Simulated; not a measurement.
A generator proposed this cell of MoWS4.

```yaml
crystal:
  lattice:
    - [2.39631, 0.00000, 0.00000]
    - [-1.19815, 2.07526, 0.00000]
    - [0.00000, 0.00000, 26.09134]
  atoms:
    - { symbol: Mo, position: [0.00000, 0.00000, 0.00000] }
    - { symbol: W, position: [0.00000, 0.00000, 0.50000] }
    - { symbol: S, position: [0.33333, 0.66667, 0.04475] }
    - { symbol: S, position: [0.33333, 0.66667, 0.54475] }
    - { symbol: S, position: [0.33333, 0.66667, 0.45525] }
    - { symbol: S, position: [0.33333, 0.66667, 0.95525] }
```

All numbers below come from DFT PBE, scalar-relativistic, plane waves, PAW. Plane waves to 420 eV, a k mesh through Γ of 12×12×1 on the computed 6-atom cell and Gaussian smearing (0.10 eV); collinear spin from starting moments 1.0 0.0 0.0 0.0 0.0 0.0 μB.

The zero of energy is the elements' standard structures at the same level; no fitted shifts are applied.

Task: Estimate its pressure, forces and energy as it stands.

Result: The pressure is 263.1 GPa (the mean over three directions, positive in compression), the largest force is 47.56 eV/Å, and the energy is +11.08 eV/atom against the elements. The shortest distance is 1.81 Å, so close that the PAW spheres overlap strongly and these values are rough.

Task: How much does it gain on relaxing, and where does it end?

Result: Relaxing gains about 11.9 eV/atom in 30 ionic steps and ends at −0.862 eV/atom on the finer mesh. The symmetry stays P-6m2 (No. 187). The volume per atom grows by 6.0 %, from 21.6 to 22.9 Å³. The shortest distance goes from 1.81 Å (Mo–S and W–S) to 2.41 Å (Mo–S). The ratio c/a of the conventional cell changes by a factor of 0.45. Conventional cell: a = 3.187 Å, c = 15.633 Å. Mo has 6 S at 2.41 Å; W is surrounded by 6 S at 2.42 Å; S on its first site has 3 Mo at 2.41 Å; 1 more site not described.

The last run used a 12×12×2 mesh (in the run's order of axes) for its 6-atom cell and Gaussian smearing of 0.02 eV. No dispersion correction is applied, so the spacing and binding between layers, chains or molecules are poorly described. These runs have no spin–orbit coupling, which can matter for W. The reference form of S is held partly by dispersion forces, which this level lacks. The relaxation can't lower the symmetry of the start. A structure relaxed within its symmetry needn't be a true minimum.

Wall time of the runs with 6 atoms in the input, where recorded: PBE single point, 19 s; PBE cell relaxation (2 runs), 18 s to 5.2 min each. They ran on one thread of Intel Xeon 6975P-C (Granite Rapids). Launch command: `dft run input.yaml --threads 1 --pin off --max-ram 2560MiB --backend cpu --events-out ev --progress --plain --runs-dir out`. The times give a sense of scale, and aren't a controlled comparison. The hosts were shared, and the program was a development build.
